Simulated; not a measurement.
All numbers below come from DFT PBE, scalar-relativistic, plane waves, PAW. All cells share a 420 eV cutoff and Γ-centred k meshes spaced at most about 0.3 Å⁻¹ (2π included). No spin polarisation.

Temperature and zero-point effects are left out.

Two forms of CsH3 were relaxed alike.

1.

```xyz
4
Lattice="4.2259 -2.5586 0.0000 4.2259 2.5586 0.0000 -2.7868 0.0000 4.1053" Properties=species:S:1:pos:R:3 pbc="T T T"
Cs    0.7427    0.0000    1.2771
H     2.7440    0.0000    3.6584
H     3.4617    0.0000    3.3779
H     3.6168    0.0000    0.2465
```

2.

```xyz
8
Lattice="4.5969 0.0000 0.0000 0.1152 4.5956 0.0000 0.7095 0.7057 8.2425" Properties=species:S:1:pos:R:3 pbc="T T T"
Cs    2.6935    2.3034    2.0614
Cs    2.7281    2.9978    6.1811
H     0.4123    2.6506    4.1213
H     2.2985    0.0000    0.0000
H     4.9818    0.8495    5.8016
H     0.5821    4.6069    1.7054
H     0.4398    4.4517    2.4409
H     4.8394    0.6944    6.5372
```

**Question.** Which is lower in energy, and by how much?

**Answer.** Cell 1 is lower, by 23 meV/atom. Cell 1 has space group Cm (No. 8), 22.2 Å³/atom and a gap of 3.28 eV on its mesh; cell 2 has space group P-1 (No. 2), 21.8 Å³/atom and a gap of 2.73 eV. Counting H atoms around Cs (those within 1.25 times the shortest such distance or 1.15 times the sum of covalent radii; a plus sign parts nearer from farther groups), cell 1 has Cs 7+6 and cell 2 has Cs 12. Cell 1 and cell 2 both hold H–H pairs as short as in free H₂ molecules. In cell 1, around Cs lie 7 H at 3.05–3.14 Å and 6 H at 3.44–3.64 Å; H on its first site is surrounded by 1 H at 0.77 Å, 1 H at 2.04 Å and 3 Cs at 3.11–3.14 Å; H on its second site has 1 H at 0.77 Å, 1 H at 2.81 Å, 3 H at 3.14–3.17 Å and 6 Cs at 3.44–3.64 Å; 1 more site not described. In cell 2, Cs has 12 H at 3.09–3.43 Å; H on a site of symmetry -1 is surrounded by 2 H at 2.46 Å, 4 Cs at 3.09–3.12 Å, 2 H at 3.11 Å and 2 H at 3.26 Å; H on a second site of symmetry -1 is surrounded by 2 H at 2.50 Å and 4 Cs at 3.10–3.12 Å; 2 more sites not described. Origin: cell 1, invented; cell 2, invented, then shaken at random and relaxed again.

Kohn–Sham gaps at this level usually fall short of measured ones. With hydrogen, zero-point motion can shift such differences by 10 meV/atom or more. Cells relaxed within their symmetry can be saddle points.
